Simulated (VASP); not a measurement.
AlRh:

```
CELL_PARAMETERS angstrom
2.96000 0.00000 0.00000
0.00000 2.96000 0.00000
0.00000 0.00000 2.96000
ATOMIC_POSITIONS crystal
Rh 0.00000 0.00000 0.00000
Al 0.50000 0.50000 0.50000
```

The cell was built by a generator and needn't be a form met in nature.

- Program: VASP 6.6.1
- Task: relaxation of cell and atoms
- Functional: r2SCAN
- Potentials or basis: VASP PAW PBE potentials, release 64 (Rh_pv, Al)
- Cutoff: 600 eV
- k mesh: 14 × 14 × 14
- Occupations: methfessel-paxton, width 0.1 eV
- Spin: no spin polarisation

At the start: pressure 4.0 GPa; volume 12.97 Å³/atom.

Question: How do energy, volume and symmetry change on relaxing?

Answer: Over 3 steps the energy falls by 2.8 meV/atom and the volume is 13.20 Å³/atom (+1.8 %); space group Pm-3m (No. 221, to 0.05 Å).

Step by step:
```csv
step,energy change (eV),largest force (eV/Å),pressure (GPa),volume (Å³)
1,0.0000,0.0000,4.00,25.93
2,0.0089,0.0000,-5.81,27.17
3,-0.0056,0.0000,0.00,26.40
```

Final structure:
```
Rh Al
1.0
     2.97752    0.00000    0.00000
     0.00000    2.97752    0.00000
     0.00000    0.00000    2.97752
Rh Al
1 1
Direct
  0.00000 0.00000 0.00000
  0.50000 0.50000 0.50000
```

Caveat: the PAW data sets were made with another functional, which shifts forces and pressure a little.

The r2SCAN cell relaxation behind this (2 atoms in its input) took 3.8 min (wall time) on one MPI rank of Intel Xeon Platinum 8488C (Sapphire Rapids). Launch command: `mpirun -np 1 vasp_std > vasp.out`. The host was shared with other jobs.
